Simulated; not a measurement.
# RbGdS2 with magnetization.spin_polarized, scf.max_iter changed

Level of theory: PBEsol+U (Gd 6 eV), collinear spin, scalar-relativistic; plane waves to 420 eV (PAW set soft_2), k-mesh 9×9×9. These are the settings of the reference run.

Cell:

```
Rb Gd S
1.0
     2.03401    1.17434    7.56125
    -2.03401    1.17434    7.56125
     0.00000   -2.34867    7.56125
Rb Gd S
1 1 2
Direct
  0.50000 0.50000 0.50000
  0.00000 0.00000 0.00000
  0.26817 0.26817 0.26817
  0.73183 0.73183 0.73183
```

The reference run of this cell is solved again as a single point with these keys changed:

| key | reference run | changed run |
| --- | --- | --- |
| magnetization.spin_polarized | true | 2.5 |
| scf.max_iter | not typed | 50 |

Problem. Does this change matter?

Solution. It is refused before the calculation starts. Message: Error: YAML parse error: error: line 27 column 19: invalid boolean (strict mode expects true/false)
  --> <input>:27:19
   |
25 |   stress: true
26 | magnetization:
27 |   spin_polarized: 2.5
   |                   ^ invalid boolean (strict mode expects true/false)
